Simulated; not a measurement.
**The 2H-MoS2 monolayer under a gate**

Wanted: Fermi level and gate voltage of the 2H-MoS2 monolayer as it is charged.

Calculated with an electronic-structure code; plane-wave DFT, PBE-D3(BJ), built-in PAW, in the first sound run; inputs show where later runs differ.

## 1. Starting point

The cell holds 3 atoms: 2 S and 1 Mo. Cell: a = 3.180 Å, b = 3.180 Å, c = 37.563 Å, α = 90.0°, β = 90.0°, γ = 120.0°. Vacuum lies along c.

Structure file:

```cif
data_structure
_symmetry_space_group_name_H-M 'P 1'
_symmetry_Int_Tables_number 1
_cell_length_a 3.1800
_cell_length_b 3.1800
_cell_length_c 37.5626
_cell_angle_alpha 90.000
_cell_angle_beta 90.000
_cell_angle_gamma 120.000
_cell_volume 328.96
loop_
_atom_site_label
_atom_site_type_symbol
_atom_site_fract_x
_atom_site_fract_y
_atom_site_fract_z
_atom_site_occupancy
S1 S 0.33333 0.66667 0.45657 1
Mo2 Mo 0.00000 0.00000 0.50000 1
S3 S 0.33333 0.66667 0.54343 1
```

## 2. Relaxing the slab

The starting cell is a guess, so the in-plane lattice and the atoms are relaxed first, with the slab cut off from its images along the normal.

File input.yaml:

```yaml
crystal:
  lattice:
    - [3.18, 0.0, 0.0]
    - [-1.59, 2.753960784, 0.0]
    - [0.0, 0.0, 37.5625977373]
  atoms:
    - { symbol: S, position: [0.3333333333, 0.6666666667, 0.4565711914] }
    - { symbol: Mo, position: [0.0, 0.0, 0.5] }
    - { symbol: S, position: [0.3333333333, 0.6666666667, 0.5434288086] }
  periodic: [true, true, false]
kpoints:
  mp_grid: { grid: [12, 12, 1] }
hamiltonian:
  xc: pbe
  dispersion: d3bj
scf:
  occupations: { method: fermi_dirac, width: 0.05 }
  convergence: { dr2_threshold: 1.0e-09 }
relax:
  f_tol: 0.004
  max_steps: 90
  cell: {}
output:
  write_potential: true
  write_density: true
  volumetric_format: npy
```

Launch:

```console
$ dft run input.yaml --threads 4 --pin off --max-ram 8192MiB --backend cpu --events-out ev --progress --plain --runs-dir out
```

Numbers of over 12 decimals in the logs are rounded to 6 here.

What it wrote:

```text
Warning: relax.cell: scf.convergence.dr2_threshold = 1e-9 eV is looser than the 1.70554844603e-10 eV advised for a relaxation that steers and ends on the stress (1e-10 eV for each atom of the cell: 3, times the square of relax.cell.stress_2d_tol = 0.05 N/m over 13.3 Å (the atoms' height at the walk's start and 5 Å past either face), 3.770e-2 GPa, over a crystal's default 0.05). What an SCF threshold leaves in a stress goes as its square root, and in the free energy as the threshold itself, and one threshold admits the most on a small cell: [figures from the program's tests cut] Set scf.convergence.dr2_threshold to 1.70554844603e-10 eV or tighter. [rest of the remark cut]
Engine: dft, aarch64-unknown-linux-gnu
Pseudopotentials: kind: paw
Pseudopotential: S, paw, valence charge 6, recommended cutoff 420 eV (normal), S.paw
Pseudopotential: Mo, paw, valence charge 14, recommended cutoff 420 eV (normal), Mo.paw
Functional definition: PBE
  parameter kappa = 0.804
  parameter beta = 0.066725
  exchange = pbe_x(kappa = kappa, mu = beta*pi^2/3)
  correlation = pbe_c(beta = beta)
Crystal: 3 atoms, lattice volume = 328.958 Å³
Basis set: ecut = 420 eV, 6497 PW (Γ), exchange–correlation on 48×48×512 points (8 copies of the dense FFT grid, shifted against one another)
Bands: 17, of which v1, the nominal top of the filled ones, is band 13 counted from 1 (12 counted from 0)
Symmetry: 12 space group operations
Space group: P-6m2 (ITA 187), of the structure as read, at distance tolerance 6.9e-5 Å
k-points: 19 of 144 (time reversal used)
Non-local potential: S, projectors of the file, l = 0: 2, l = 1: 2, l = 2: 2
Non-local potential: Mo, projectors of the file, l = 0: 3, l = 1: 2, l = 2: 2, l = 3: 1
PAW form: soft (Blöchl's): semilocal exchange-correlation on the pseudo side does not see the compensation charge
PAW one-centre angular grid: S, 110 points (default); XC on 64 Gauss nodes
PAW one-centre angular grid: Mo, 590 points (default); XC on 64 Gauss nodes
Initial density: superposition of atomic densities (neutral atoms: chi_scale 0, normalization atom), corrected by the library's trained network
Initial wavefunctions: pseudopotential atomic-orbital guess
Functional: x = pbe(κ = 0.804, μ = 0.219515), c = pbe(β = 0.066725)
SCF iter   1: F=—  HF=-6763.655606 eV  |F-HF|=—  |Δ(HF+E_count)|=         —  Δρ=2.19e-3  dr2=5.10e-3  ethr=1.77e-3  ⟨swp⟩=15.3  Hψ=3266  notcnv=0
preconditioner: auto → Resta (q_TF=auto, 1.787 Å⁻¹)  ε∞=2.3  [insulator: Δε(μ)=1.673 eV  Ē_g=7.767 eV  σ=0.050 eV  W_gap=1.00  n_scr=20 (ndim 8)  ℏωp=8.7 eV  f_vac=0.805  D(μ)=0.00/eV (n_scr^D=0)  ε∞_Penn≈2.3  vacuum switching on, ρ_ref=4.4e-3 e/Å³]
SCF iter   2: F=—  HF=-6763.662301 eV  |F-HF|=—  |Δ(HF+E_count)|=   6.69e-3  Δρ=1.27e-3  dr2=3.55e-3  ethr=1.96e-5  ⟨swp⟩=3.5  Hψ=1023  notcnv=0
SCF iter   3: F=—  HF=-6763.665080 eV  |F-HF|=—  |Δ(HF+E_count)|=   2.78e-3  Δρ=9.82e-4  dr2=6.60e-3  ethr=1.36e-5  ⟨swp⟩=3.1  Hψ=610  notcnv=0
SCF iter   4: F=—  HF=-6763.664976 eV  |F-HF|=—  |Δ(HF+E_count)|=   1.04e-4  Δρ=7.32e-5  dr2=1.16e-5  ethr=1.36e-5  ⟨swp⟩=2.9  Hψ=472  notcnv=0
SCF iter   5: F=—  HF=-6763.665045 eV  |F-HF|=—  |Δ(HF+E_count)|=   6.91e-5  Δρ=3.05e-5  dr2=1.96e-6  ethr=4.47e-8  ⟨swp⟩=4.1  Hψ=862  notcnv=0
SCF iter   6: F=—  HF=-6763.665047 eV  |F-HF|=—  |Δ(HF+E_count)|=   2.16e-6  Δρ=5.22e-6  dr2=9.72e-8  ethr=7.54e-9  ⟨swp⟩=3.4  Hψ=688  notcnv=0
SCF iter   7: F=—  HF=-6763.665047 eV  |F-HF|=—  |Δ(HF+E_count)|=   1.50e-7  Δρ=2.16e-6  dr2=1.97e-8  ethr=3.74e-10  ⟨swp⟩=4.0  Hψ=786  notcnv=0
SCF iter   8: F=-6763.665047 eV  HF=-6763.665047 eV  |F-HF|=2.82e-9  |Δ(HF+E_count)|=   3.80e-8  Δρ=4.03e-7  dr2=8.23e-10  ethr=3.85e-12  ⟨swp⟩=11.5  Hψ=3189  notcnv=0
SCF 1 converged in 8 iterations: F = -6763.665047 eV  dr2 = 8.23e-10
  greatest PAW one-centre occupation: 0.998 electrons in one spin orbital (limit 2), on the Mo atom at site 1 (counted from 0), in its partial waves of l = 0
relax step   1: F+E_penalty+E_count = -6763.66504704 eV  Δ(F+E_penalty+E_count) = +0.000e0 eV  max|allowed force component| = 1.241e0 eV/Å  Δτ_max = 0.0000 Å  P = -3.672 N/m  Ω = 328.958 Å³  fix = [c, alpha, beta]  reactions: c -0.000 N/m  (8 SCF iters, accepted)
Crystal: 3 atoms, lattice volume = 329.157 Å³
Initial density: handed on by an earlier stage of this run
Initial wavefunctions: those handed on with the density
iter 1 solved again at ethr=2.15e-4 eV; its pass at ethr=3.10e-3 eV (dr2=5.58e-2 eV) is discarded
SCF iter   1: F=—  HF=-6763.735664 eV  |F-HF|=—  |Δ(HF+E_count)|=         —  Δρ=3.84e-3  dr2=6.72e-2  ethr=2.15e-4  ⟨swp⟩=2.3  Hψ=2990  notcnv=0
eigensolver tolerance schedule calibrated: the retry pair's looser diagonalisation under-reported the residual by θ = 0.17 (0.15/decade); ethr = c·dr2/N_el runs at the constant in force after the calibration composes with the one it found (an armed cap, an earlier calibration), c = 4.7e-2
preconditioner: auto → Resta (q_TF=auto, 1.787 Å⁻¹)  ε∞=2.1  [insulator: Δε(μ)=1.328 eV  Ē_g=8.176 eV  σ=0.050 eV  W_gap=1.00  n_scr=20 (ndim 8)  ℏωp=8.7 eV  f_vac=0.813  D(μ)=0.00/eV (n_scr^D=0)  ε∞_Penn≈2.1  vacuum switching on, ρ_ref=4.8e-3 e/Å³]
SCF iter   2: F=—  HF=-6763.733325 eV  |F-HF|=—  |Δ(HF+E_count)|=   2.34e-3  Δρ=2.88e-3  dr2=6.35e-2  ethr=1.21e-4  ⟨swp⟩=3.8  Hψ=811  notcnv=0
SCF iter   3: F=—  HF=-6763.724248 eV  |F-HF|=—  |Δ(HF+E_count)|=   9.08e-3  Δρ=1.33e-3  dr2=5.45e-3  ethr=1.14e-4  ⟨swp⟩=3.3  Hψ=685  notcnv=0
SCF iter   4: F=—  HF=-6763.723420 eV  |F-HF|=—  |Δ(HF+E_count)|=   8.29e-4  Δρ=3.10e-4  dr2=2.79e-4  ethr=9.78e-6  ⟨swp⟩=3.5  Hψ=793  notcnv=0
SCF iter   5: F=—  HF=-6763.723401 eV  |F-HF|=—  |Δ(HF+E_count)|=   1.85e-5  Δρ=6.62e-5  dr2=1.14e-5  ethr=5.00e-7  ⟨swp⟩=3.5  Hψ=701  notcnv=0
SCF iter   6: F=—  HF=-6763.723373 eV  |F-HF|=—  |Δ(HF+E_count)|=   2.84e-5  Δρ=1.22e-5  dr2=6.95e-7  ethr=2.05e-8  ⟨swp⟩=3.6  Hψ=711  notcnv=0
SCF iter   7: F=—  HF=-6763.723379 eV  |F-HF|=—  |Δ(HF+E_count)|=   6.19e-6  Δρ=4.89e-6  dr2=6.78e-8  ethr=1.25e-9  ⟨swp⟩=3.3  Hψ=670  notcnv=0
SCF iter   8: F=—  HF=-6763.723379 eV  |F-HF|=—  |Δ(HF+E_count)|=   1.47e-8  Δρ=6.66e-7  dr2=1.11e-9  ethr=1.22e-10  ⟨swp⟩=3.0  Hψ=698  notcnv=0
SCF iter   9: F=-6763.723379 eV  HF=-6763.723379 eV  |F-HF|=1.33e-10  |Δ(HF+E_count)|=  5.63e-10  Δρ=2.34e-7  dr2=1.70e-10  ethr=1.79e-12  ⟨swp⟩=12.7  Hψ=2738  notcnv=0
SCF 2 converged in 9 iterations: F = -6763.723379 eV  dr2 = 1.70e-10
relax step   2: F+E_penalty+E_count = -6763.72337909 eV  Δ(F+E_penalty+E_count) = -5.833e-2 eV  max|allowed force component| = 8.335e-1 eV/Å  Δτ_max = 0.1147 Å  P = +0.213 N/m  Ω = 329.157 Å³  energy of the carried Pulay correction = -3.363e-6 eV  fix = [c, alpha, beta]  reactions: c +0.000 N/m  (9 SCF iters, accepted)
Crystal: 3 atoms, lattice volume = 324.153 Å³
Basis set: ecut = 420 eV, 6269 PW (Γ), exchange–correlation on 48×48×512 points (8 copies of the dense FFT grid, shifted against one another)
iter 1 solved again at ethr=4.52e-5 eV; its pass at ethr=3.10e-3 eV (dr2=1.18e-2 eV) is discarded
SCF iter   1: F=—  HF=-6763.766190 eV  |F-HF|=—  |Δ(HF+E_count)|=         —  Δρ=1.79e-3  dr2=1.05e-2  ethr=4.52e-5  ⟨swp⟩=3.3  Hψ=3219  notcnv=0
preconditioner: auto → Resta (q_TF=auto, 1.792 Å⁻¹)  ε∞=2.2  [insulator: Δε(μ)=1.793 eV  Ē_g=8.119 eV  σ=0.050 eV  W_gap=1.00  n_scr=20 (ndim 8)  ℏωp=8.8 eV  f_vac=0.808  D(μ)=0.00/eV (n_scr^D=0)  ε∞_Penn≈2.2  vacuum switching on, ρ_ref=4.8e-3 e/Å³]
SCF iter   2: F=—  HF=-6763.765211 eV  |F-HF|=—  |Δ(HF+E_count)|=   9.80e-4  Δρ=1.10e-3  dr2=8.70e-3  ethr=4.04e-5  ⟨swp⟩=2.5  Hψ=606  notcnv=0
SCF iter   3: F=—  HF=-6763.764195 eV  |F-HF|=—  |Δ(HF+E_count)|=   1.02e-3  Δρ=6.98e-4  dr2=2.08e-3  ethr=3.35e-5  ⟨swp⟩=3.1  Hψ=592  notcnv=0
SCF iter   4: F=—  HF=-6763.763946 eV  |F-HF|=—  |Δ(HF+E_count)|=   2.49e-4  Δρ=3.27e-4  dr2=4.36e-4  ethr=8.00e-6  ⟨swp⟩=1.7  Hψ=410  notcnv=0
SCF iter   5: F=—  HF=-6763.763897 eV  |F-HF|=—  |Δ(HF+E_count)|=   4.90e-5  Δρ=5.59e-5  dr2=8.28e-6  ethr=1.68e-6  ⟨swp⟩=3.3  Hψ=589  notcnv=0
SCF iter   6: F=—  HF=-6763.763910 eV  |F-HF|=—  |Δ(HF+E_count)|=   1.30e-5  Δρ=3.31e-5  dr2=8.98e-6  ethr=3.18e-8  ⟨swp⟩=3.4  Hψ=733  notcnv=0
SCF iter   7: F=—  HF=-6763.763906 eV  |F-HF|=—  |Δ(HF+E_count)|=   4.05e-6  Δρ=1.64e-5  dr2=2.48e-6  ethr=3.18e-8  ⟨swp⟩=1.7  Hψ=407  notcnv=0
SCF iter   8: F=—  HF=-6763.763909 eV  |F-HF|=—  |Δ(HF+E_count)|=   3.13e-6  Δρ=2.30e-6  dr2=2.57e-8  ethr=9.53e-9  ⟨swp⟩=2.7  Hψ=553  notcnv=0
SCF iter   9: F=—  HF=-6763.763909 eV  |F-HF|=—  |Δ(HF+E_count)|=   2.91e-9  Δρ=9.12e-7  dr2=7.47e-9  ethr=9.89e-11  ⟨swp⟩=3.9  Hψ=801  notcnv=0
SCF iter  10: F=-6763.763909 eV  HF=-6763.763909 eV  |F-HF|=1.82e-11  |Δ(HF+E_count)|=  8.87e-10  Δρ=1.60e-7  dr2=4.19e-11  ethr=3.85e-12  ⟨swp⟩=11.4  Hψ=2997  notcnv=0
SCF 3 converged in 10 iterations: F = -6763.763909 eV  dr2 = 4.19e-11
relax step   3: F+E_penalty+E_count = -6763.76390936 eV  Δ(F+E_penalty+E_count) = -4.053e-2 eV  max|allowed force component| = 7.470e-2 eV/Å  Δτ_max = 0.0539 Å  P = -0.294 N/m  Ω = 324.153 Å³  energy of the carried Pulay correction = +8.195e-5 eV  fix = [c, alpha, beta]  reactions: c -0.000 N/m  (10 SCF iters, accepted)
[...]
relax step   4: F+E_penalty+E_count = -6763.76428087 eV  Δ(F+E_penalty+E_count) = -3.715e-4 eV  max|allowed force component| = 5.215e-3 eV/Å  Δτ_max = 0.0029 Å  P = -0.025 N/m  Ω = 323.648 Å³  energy of the carried Pulay correction = +9.064e-5 eV  fix = [c, alpha, beta]  reactions: c -0.000 N/m  (7 SCF iters, accepted)
[...]
relax step   5: F+E_penalty+E_count = -6763.76428397 eV  Δ(F+E_penalty+E_count) = -3.100e-6 eV  max|allowed force component| = 4.451e-5 eV/Å  Δτ_max = 0.0002 Å  P = +0.000 N/m  Ω = 323.592 Å³  energy of the carried Pulay correction = +9.161e-5 eV  fix = [c, alpha, beta]  reactions: c +0.000 N/m  (5 SCF iters, accepted)
Initial wavefunctions: pseudopotential atomic-orbital guess (no wavefunctions were taken with the density)
iter 1 solved again at ethr=1.41e-7 eV; its pass at ethr=3.10e-3 eV (dr2=3.68e-5 eV) is discarded
SCF iter   1: F=—  HF=-6763.764191 eV  |F-HF|=—  |Δ(HF+E_count)|=         —  Δρ=9.02e-6  dr2=3.88e-8  ethr=1.41e-7  ⟨swp⟩=6.7  Hψ=5189  notcnv=0
SCF iter   2: F=—  HF=-6763.764190 eV  |F-HF|=—  |Δ(HF+E_count)|=   9.41e-7  Δρ=4.36e-6  dr2=9.22e-9  ethr=1.49e-10  ⟨swp⟩=4.3  Hψ=952  notcnv=0
SCF iter   3: F=—  HF=-6763.764190 eV  |F-HF|=—  |Δ(HF+E_count)|=   8.84e-9  Δρ=1.45e-6  dr2=1.64e-8  ethr=3.54e-11  ⟨swp⟩=2.6  Hψ=628  notcnv=0
SCF iter   4: F=-6763.764190 eV  HF=-6763.764190 eV  |F-HF|=1.35e-10  |Δ(HF+E_count)|=   2.00e-9  Δρ=4.78e-7  dr2=7.21e-10  ethr=3.85e-12  ⟨swp⟩=14.1  Hψ=3468  notcnv=0
SCF 6 converged in 4 iterations: F = -6763.764190 eV  dr2 = 7.21e-10
relax step   6: F+E_penalty+E_count = -6763.76418964 eV  Δ(F+E_penalty+E_count) = +9.433e-5 eV  max|allowed force component| = 7.379e-5 eV/Å  Δτ_max = 0.0000 Å  P = +0.001 N/m  Ω = 323.592 Å³  fix = [c, alpha, beta]  reactions: c +0.000 N/m  stress off target by 7.91e-4 N/m on what of the cell is left free  SCF on the basis re-selected at this cell (its energy is not comparable with the rows above)  (4 SCF iters)
basis re-selected at this cell: Δ(F+E_penalty+E_count) = +9.433e-5 eV, ΔP = +0.001 N/m vs the last step (what re-selecting the basis moved, of the pressure what is left beyond the Pulay correction that the steps carried, after the strain that the cell walked since its last selection, with what the two solves' SCF thresholds leave and, on support functions, any second-order correction that the steps lacked; it is no m [...]
WARN: The output density's exchange-correlation potential varies sharply where the density is thin. Do not read a vacuum level from v_tot or v_xc, or from such a field of the output density. On a cell that repeats whose density bears no net charge and no dipole along the vacuum's axis use v_es (v_loc + v_h of the components); under efield.dipole_correction with no amplitude use v_es + v_field, which holds any externa [...]
SCF converged after 4 iterations
Free energy (F): -6763.764190 eV
Harris-Foulkes:  -6763.764190 eV  (|F-HF|=1.35e-10)
Internal energy: -6763.764190 eV  (E = F + TS)
E sigma→0 (E₀):  -6763.764190 eV
Fermi energy:    -5.027399 eV
--- Per-component energies (eV) ---
  E_band       = -575.832499
  E_kinetic    = 656.248178
  E_local      = -58301.242239  (includes V_loc(G=0)·N_el)
  E_nonlocal   = 199.139665
  E_hartree    = 28714.208775
  E_xc         = -378.541045
  E_vxc        = -405.026635  (∫ρ·V_xc dr)
  E_paw        = -4401.551067  (= ΣΔE_a)
  E_vpaw       = -153.366674  (= ΣTr[D̂ρ^β])
  E_aug_tail   = 0.000039  (compensation charges beyond the density's cutoff)
  E_ewald      = 26748.930784
  E_disp       = -0.957280  (pairwise vdW)
  E_smearing   = -0.000000  (= −TS)
  E_closure    = -0.000000  (closes the sum)
  Σ components = -6763.764190   (vs F -6763.764190, Δ=0.00e0)
--- Forces (eV/Å), atoms counted from 1 ---
  atom   1  S     -0.00000000     0.00000000    -0.00007379
  atom   2  Mo     0.00000000     0.00000000     0.00000000
  atom   3  S     -0.00000000     0.00000000     0.00007379
  max |Σ_I F_I| component: 9.25e-17 eV/Å
--- 2D stress c σ (N/m, compression-positive) ---
        0.000791      -0.000000       0.000000
       -0.000000       0.000791       0.000000
        0.000000       0.000000       0.000000
  P = ½ c Tr σ = 0.0008 N/m
--- Band table (eV; the first three rows and the last of 19) ---
  k-point 0: bands = [... 9 lower, -7.7731, -7.3687, -7.3687, -6.0020, -3.0807, -3.0807, -2.8444, -2.8444]
  k-point 1: bands = [... 9 lower, -8.2250, -7.5374, -7.0815, -6.0452, -3.2195, -3.1413, -2.9637, -2.8979]
  k-point 2: bands = [... 9 lower, -8.0736, -7.9340, -7.0101, -6.2590, -3.6122, -3.2788, -3.2391, -2.4822]
  k-point 18: bands = [... 9 lower, -9.4712, -8.8378, -8.1194, -5.9204, -4.1433, -2.8844, -2.3041, -0.9168]
  the weakly bound empty levels are not read free of the cell's end (no_gap_told)
--- Relaxed structure (5 steps of the walk, 5 accepted, 1 SCFs on fresh bases) ---
  F+E_penalty+E_count = -6763.76418964 eV   max|allowed force component| = 7.379e-5 eV/Å   (the final SCF, on the basis selected at the relaxed cell)
  cell:  # Å, volume = 323.5916 Å³
    - [3.153955, 0, 0]
    - [-1.576977, 2.731405, 0]
    - [0, 0, 37.5625977373]
  atoms:
    - { symbol: S, position: [0.333333, 0.666667, 0.458271] }
    - { symbol: Mo, position: [0, -2.878355989888597e-17, 0.500000] }
    - { symbol: S, position: [0.333333, 0.666667, 0.541729] }
```

Run time: 14 s. Hardware: 4 threads of Arm Neoverse V2, shared host; peak memory 0.6 GiB.

Step by step:

```
step  energy less that of the first step (eV)  largest force component (eV/Å)  volume (Å³)
   1                                   0.0000                          1.2410       328.96
   2                                  -0.0583                          0.8335       329.16
   3                                  -0.0989                          0.0747       324.15
   4                                  -0.0992                          0.0052       323.65
   5                                  -0.0992                          0.0000       323.59
  6*                                  -0.0991                          0.0001       323.59
```

Relaxation steps marked * repeat the geometry before them on a plane-wave basis chosen anew for their cell, so energy and pressure can jump there.

The run keeps the 12 symmetry operations that it works with, so distortions that break them were not tested.

```
cell as run  before  after  change
      a (Å)   3.180  3.154  -0.8 %
      b (Å)   3.180  3.154  -0.8 %
```

The atoms that moved most (Å, along periodic axes as changes of fractional coordinates times the final cell, across vacuum about the mean position):

```
atom     dx     dy      dz  length
  S1  0.000  0.000   0.064   0.064
  S3  0.000  0.000  -0.064   0.064
```

The relaxed structure:

```cif
data_structure
_symmetry_space_group_name_H-M 'P 1'
_symmetry_Int_Tables_number 1
_cell_length_a 3.1540
_cell_length_b 3.1540
_cell_length_c 37.5626
_cell_angle_alpha 90.000
_cell_angle_beta 90.000
_cell_angle_gamma 120.000
_cell_volume 323.59
loop_
_atom_site_label
_atom_site_type_symbol
_atom_site_fract_x
_atom_site_fract_y
_atom_site_fract_z
_atom_site_occupancy
S1 S 0.33333 0.66667 0.45827 1
Mo2 Mo 0.00000 0.00000 0.50000 1
S3 S 0.33333 0.66667 0.54173 1
```

The lattice constant a goes from 3.180 to 3.154 Å.

(Part 1 of 4 ends here.)

[Logs are printed without paths, hosts, clocks, repeated set-up lines and the standing remarks that a program may print on its own settings, such as how far it seeks lower states.]

[Hosts, paths, dates, database ids (printed as entryN), source tags and the programs' standing remarks are cut or masked in the printed files.]

[Maps of the electrostatic potential energy from the program leave out the sawtooth potential of an applied field or a dipole correction, so their vacuum need not be flat; planar profiles and work functions include it.]
